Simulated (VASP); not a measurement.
# TaS2 in VASP: relaxation of cell and atoms with LDA

Aim: the relaxation of cell and atoms of TaS2 with LDA.

Program: VASP 6.6.1. These are calculated values, not measurements. Logs are shortened: lines on timing, memory, paths and dates and some standing lists are left out, and cuts for length are marked.

## (1) The sheet as given

The cell holds a sheet with vacuum, 3 atoms: a = 3.320 Å, b = 3.320 Å, c = 19.120 Å, α = 90.00°, β = 90.00°, γ = 120.00°.

The cell was built by a generator and needn't be a form met in nature.

## (2) Relaxation of cell and atoms, LDA

INCAR reads:

```
PREC = Accurate ; ENCUT = 600
EDIFF = 1E-7 ; ISMEAR = 0
SIGMA = 0.08 ; LREAL = False
LASPH = True ; NELM = 120
ALGO = Fast ; ISIF = 3
LWAVE = False ; LCHARG = False
IBRION = 2 ; NSW = 60
EDIFFG = -0.005 ; LATTICE_CONSTRAINTS = .TRUE. .TRUE. .FALSE.
KPAR = 2
```

KPOINTS reads:

```
Automatic mesh
0
Gamma
  12 12 1
```

POSCAR reads:

```
TaS2
1.0
    3.3200000000      0.0000000000      0.0000000000
   -1.6600000000      2.8752043400      0.0000000000
    0.0000000000      0.0000000000     19.1200000000
S Ta
2 1
Direct
    0.6666670000      0.3333330000      0.4184100400
    0.6666670000      0.3333330000      0.5815899600
    0.3333330000      0.6666670000      0.5000000000
```

Potentials or basis: VASP PAW LDA potentials, release 64 (S, Ta_pv).

Run with:

```bash
$ cat potpaw_LDA.64/S/POTCAR potpaw_LDA.64/Ta_pv/POTCAR > POTCAR
$ mpirun -np 2 vasp_std > vasp.out
```

OUTCAR:

```text
PREC = Accurate
   ENCUT = 600
   EDIFF = 1E-7
   ISMEAR = 0
   LREAL = False
   LASPH = True
   NELM = 120
   ISIF = 3
   IBRION = 2
   NSW = 60
   EDIFFG = -0.005

 ion  position               nearest neighbor table
   1  0.667  0.333  0.418-   3 2.47   3 2.47   3 2.47
   2  0.667  0.333  0.582-   3 2.47   3 2.47   3 2.47
   3  0.333  0.667  0.500-   1 2.47   2 2.47   1 2.47   2 2.47   1 2.47   2 2.47

  LATTYP: Found a hexagonal cell.
 ALAT       =     3.3200000000
 C/A-ratio  =     5.7590361446

  Lattice vectors:

 A1 = (   3.3200000000,   0.0000000000,   0.0000000000)
 A2 = (  -1.6600000000,   2.8752043400,   0.0000000000)
 A3 = (   0.0000000000,   0.0000000000,  19.1200000000)

Analysis of symmetry for initial positions (statically):
=====================================================================
 Subroutine PRICEL returns:
 Original cell was already a primitive cell.

 Routine SETGRP: Setting up the symmetry group for a
 hexagonal supercell.

 Subroutine GETGRP returns: Found 12 space group operations
 (whereof 12 operations were pure point group operations)
 out of a pool of 24 trial point group operations.

The static configuration has the point symmetry D_3h.

Analysis of symmetry for dynamics (positions and initial velocities):
=====================================================================
 Subroutine PRICEL returns:
 Original cell was already a primitive cell.

 Routine SETGRP: Setting up the symmetry group for a
 hexagonal supercell.

 Subroutine GETGRP returns: Found 12 space group operations
 (whereof 12 operations were pure point group operations)
 out of a pool of 24 trial point group operations.

The dynamic configuration has the point symmetry D_3h.

 Subroutine INISYM returns: Found 12 space group operations
 (whereof 12 operations are pure point group operations),
 and found     1 'primitive' translations

----------------------------------------------------------------------------------------

                                     Primitive cell

  volume of cell :     182.5134

  direct lattice vectors                    reciprocal lattice vectors
     3.320000000  0.000000000  0.000000000     0.301204819  0.173900684  0.000000000
    -1.660000000  2.875204340  0.000000000     0.000000000  0.347801367  0.000000000
     0.000000000  0.000000000 19.120000000     0.000000000  0.000000000  0.052301255

  length of vectors
     3.320000000  3.320000000 19.120000000     0.347801367  0.347801367  0.052301255

  position of ions in fractional coordinates (direct lattice)
     0.666667000  0.333333000  0.418410040
     0.666667000  0.333333000  0.581589960
     0.333333000  0.666667000  0.500000000

  ion indices of the primitive-cell ions
   primitive index   ion index
                 1           1
                 2           2
                 3           3

----------------------------------------------------------------------------------------

 KPOINTS: Automatic mesh

Automatic generation of k-mesh.
 Grid dimensions read from file:
 generate k-points for:   12   12    1

 Generating k-lattice:

  Cartesian coordinates                     Fractional coordinates (reciprocal lattice)
     0.025100402  0.014491724  0.000000000     0.083333333  0.000000000  0.000000000
     0.000000000  0.028983447  0.000000000     0.000000000  0.083333333  0.000000000
     0.000000000  0.000000000  0.052301255     0.000000000  0.000000000  1.000000000

  Length of vectors
     0.028983447  0.028983447  0.052301255

  Shift w.r.t. Gamma in fractional coordinates (k-lattice)
     0.000000000  0.000000000  0.000000000

 Subroutine IBZKPT returns following result:
 ===========================================

 Found     19 irreducible k-points:

 Following reciprocal coordinates:
            Coordinates               Weight
  0.000000  0.000000  0.000000      1.000000
  0.083333  0.000000  0.000000      6.000000
  0.166667  0.000000  0.000000      6.000000
  0.250000  0.000000  0.000000      6.000000
  0.333333  0.000000  0.000000      6.000000
  0.416667  0.000000  0.000000      6.000000
[... 11 lines left out ...]
  0.333333  0.250000  0.000000     12.000000
  0.333333  0.333333  0.000000      2.000000
   k-points           NKPTS =     19   k-points in BZ     NKDIM =     19   number of bands    NBANDS=     15
   number of dos      NEDOS =    301   number of ions     NIONS =      3
   total plane-waves  NPLWV = 125440
   dimension x,y,z NGX =    28 NGY =   28 NGZ =  160
   dimension x,y,z NGXF=    56 NGYF=   56 NGZF=  320
   ions per type =               2   1
   NGX,Y,Z   is equivalent  to a cutoff of  14.02, 14.02, 13.91 a.u.
   NGXF,Y,Z  is equivalent  to a cutoff of  28.04, 28.04, 27.82 a.u.
 SYSTEM =  unknown system
   PREC   = accura    normal or accurate (medium, high low for compatibility)
   ISTART =      0    job   : 0-new  1-cont  2-samecut
   ICHARG =      2    charge: 1-file 2-atom 10-const
   ISPIN  =      1    spin polarized calculation?
   LNONCOLLINEAR =      F non collinear calculations
   LSORBIT =      F    spin-orbit coupling
   LASPH  =      T    aspherical Exc in radial PAW
   ENCUT  =  600.0 eV  44.10 Ry    6.64 a.u.   6.63  6.63 38.19*2*pi/ulx,y,z
   NELM   =    120;   NELMIN=  2; NELMDL= -5     # of ELM steps
   EDIFF  = 0.1E-06   stopping-criterion for ELM
   LREAL  =      F    real-space projection
   EDIFFG = -.5E-02   stopping-criterion for IOM
   NSW    =     60    number of steps for IOM
   IBRION =      2    ionic relax: 0-MD 1-quasi-New 2-CG
   NFREE  =      1    steps in history (QN), initial steepest desc. (CG)
   ISIF   =      3    stress and relaxation
   ISYM   =      2    0-nonsym 1-usesym 2-fastsym
   POTIM  = 0.5000    time-step for ionic-motion
   TEBEG  =    0.0;   TEEND  =   0.0 temperature during run
   PSTRESS=    0.0 pullay stress
   NELECT =      23.0000    total number of electrons
   NUPDOWN=      -1.0000    fix difference up-down
   EMIN   =  10.00;   EMAX   =-10.00  energy-range for DOS
   EFERMI =   0.00;   METHOD = LEGACY
   ISMEAR =     0;   SIGMA  =   0.08  broadening in eV -4-tet -1-fermi 0-gaus
   EFERMI_NEDOS =   21; number of points for ismear=-14 and -15
   IALGO  =     68    algorithm
   IMIX   =      4    mixing-type and parameters
     AMIX     =   0.40;   BMIX     =  1.00
     AMIX_MAG =   1.60;   BMIX_MAG =  1.00
  volume/ion in A,a.u.               =      60.84       410.55
  Fermi-wavevector in a.u.,A,eV,Ry     =   0.820766  1.551022  9.165652  0.673656
  Thomas-Fermi vector in A             =   1.931806
   LORBIT       =      0    0 simple, 1 ext, 2 COOP (PROOUT), +10 PAW based schemes
   GGA     = CA    functional components
   LHFCALC =     F    Hartree Fock is set to
   AEXX    =    0.0000 exact exchange contribution
   IVDW    =     0    specifies the selected vdW correction
   LEPSILON=     F    determine dielectric tensor
   LRPA    =     F    only Hartree local field effects (RPA)
 conjugate gradient relaxation of ions
 non-spin polarized calculation
 RMM-DIIS sequential band-by-band and
 Gauss-broadening in eV      SIGMA  =   0.08
  energy-cutoff  :      600.00
  volume of cell :      182.51
 maximum number of plane-waves:      6151
 NGX is ok and might be reduce to    28
   NGX = 13   NGY = 13   NGZ = 77

--------------------------------------- Ionic step        1  -------------------------------------------

 number of electron      22.9999998 magnetization

 Free energy of the ion-electron system (eV)
  ---------------------------------------------------
  ext. energy  EPLUGINS =         0.00000000
  ---------------------------------------------------
  free energy    TOTEN  =       -25.39254464 eV

  energy without entropy =      -25.38529957  energy(sigma->0) =      -25.38892210

------------------------ aborting loop because EDIFF is reached ----------------------------------------

  FORCE on cell =-STRESS in cart. coord.  units (eV):
  Direction    XX          YY          ZZ          XY          YZ          ZX
  --------------------------------------------------------------------------------------
  -------------------------------------------------------------------------------------
  Total       -1.7335118     -1.7335118     -1.3219737      0.0000000      0.0000000     -0.0000000
  in kB      -15.2174788    -15.2174788    -11.6048279      0.0000000      0.0000000     -0.0000000
  external PRESSURE =     -14.0132618 kB  Pullay stress =       0.0000000 kB

 VOLUME and BASIS-vectors are now :
 -----------------------------------------------------------------------------
  energy-cutoff  :      600.00
  volume of cell :      182.51
      direct lattice vectors                 reciprocal lattice vectors
     3.320000000  0.000000000  0.000000000     0.301204819  0.173900684  0.000000000
    -1.660000000  2.875204340  0.000000000     0.000000000  0.347801367  0.000000000
     0.000000000  0.000000000 19.120000000     0.000000000  0.000000000  0.052301255
[... 149 lines left out ...]
 POSITION                                       TOTAL-FORCE (eV/Angst)
 -----------------------------------------------------------------------------------
      1.63823      0.94583      8.00919        -0.000000      0.000000      0.001812
      1.63823      0.94583     11.11081        -0.000000     -0.000000     -0.001812
     -0.00000      1.89166      9.56000         0.000000     -0.000000      0.000000
 -----------------------------------------------------------------------------------
    total drift:                               -0.001237      0.000714      0.000000

  FREE ENERGIE OF THE ION-ELECTRON SYSTEM (eV)
  ---------------------------------------------------
  free  energy   TOTEN  =       -25.4198999679 eV

  energy  without entropy=      -25.4130419770  energy(sigma->0) =      -25.41647097

--------------------------------------- Ionic step        6  -------------------------------------------

 number of electron      22.9999998 magnetization

 Free energy of the ion-electron system (eV)
  ---------------------------------------------------
  ext. energy  EPLUGINS =         0.00000000
  ---------------------------------------------------
  free energy    TOTEN  =       -25.41990149 eV

  energy without entropy =      -25.41304173  energy(sigma->0) =      -25.41647161

 E-fermi :  -2.6931     XC(G=0):  -3.9553

 val. band max:       -2.6955118628   @ k =   0.2500   0.0000   0.0000
 cond. band min:      -2.6299792033   @ k =   0.3333   0.1667   0.0000
 fundamental gap:      0.0655326595
 Fermi energy:        -2.6930591341

 k-point     1 :       0.0000    0.0000    0.0000
  band No.  band energies     occupation
      1     -36.8826      2.00000
      2     -36.7230      2.00000
      3     -36.7230      2.00000
      4     -16.7840      2.00000
      5     -15.1033      2.00000
      6      -8.3865      2.00000
      7      -5.0944      2.00000
      8      -5.0944      2.00000
      9      -4.2436      2.00000
     10      -3.8858      2.00000
     11      -3.8857      2.00000
     12      -1.7070      0.00000
     13       0.7505      0.00000
     14       0.7506      0.00000
     15       0.8762      0.00000
[... 344 lines left out ...]
 POSITION                                       TOTAL-FORCE (eV/Angst)
 -----------------------------------------------------------------------------------
      1.63812      0.94577      8.00935         0.000000     -0.000000     -0.002741
      1.63812      0.94577     11.11065         0.000000      0.000000      0.002741
     -0.00000      1.89154      9.56000        -0.000000      0.000000      0.000000
 -----------------------------------------------------------------------------------
    total drift:                               -0.001237      0.000714      0.000000

  FREE ENERGIE OF THE ION-ELECTRON SYSTEM (eV)
  ---------------------------------------------------
  free  energy   TOTEN  =       -25.4199014924 eV

  energy  without entropy=      -25.4130417274  energy(sigma->0) =      -25.41647161

 reached required accuracy - stopping structural energy minimisation
```

Wall time 2.5 min (2 MPI ranks of Intel Xeon Platinum 8488C (Sapphire Rapids), shared host); peak memory 0.32 GiB.

What came out:

```yaml
Free_energy: -25.4199 eV
Relaxed_volume: 59.24 Å³/atom
Relaxed_cell: a = 3.276 Å, b = 3.276 Å, c = 19.120 Å, α = 90.00°, β = 90.00°, γ = 120.00°
Space_group_after_relaxing_to_0.05_Å: P-6m2 (No. 187)
Energy_gained_by_relaxing: 9.1 meV/atom
Ionic_steps: 6
Band_gap_on_the_k_mesh: none (metal or under the smearing width)
```

Forces on the atoms (eV/Å):
```
S    0.000  0.000 -0.003
S    0.000  0.000  0.003
Ta   0.000  0.000  0.000
```

Step by step:
```tsv
step	energy change (eV)	largest force (eV/Å)	pressure (GPa)	volume (Å³)
1	0.0000	0.4214	-1.40	182.51
2	0.0096	0.5436	1.82	172.48
3	-0.0274	0.0034	-0.01	177.78
4	-0.0274	0.0122	0.02	177.68
5	-0.0274	0.0018	-0.01	177.76
6	-0.0274	0.0027	0.00	177.73
```

Final structure:
```
CELL_PARAMETERS angstrom
3.27624 0.00000 0.00000
-1.63812 2.83731 0.00000
0.00000 0.00000 19.12000
ATOMIC_POSITIONS crystal
S 0.66667 0.33333 0.41890
S 0.66667 0.33333 0.58110
Ta 0.33333 0.66667 0.50000
```

Levels at points of the mesh, in eV from the Fermi level:
```tsv
k point	band 7	band 8	band 9	band 10	band 11	band 12	band 13	band 14	band 15
(0.00, 0.00, 0.00)	-2.40	-2.40	-1.55	-1.19	-1.19	0.99	3.44	3.44	3.57
(0.50, 0.00, 0.00)	-4.47	-3.83	-2.90	-1.52	-1.08	-0.24	3.85	4.23	4.58
```
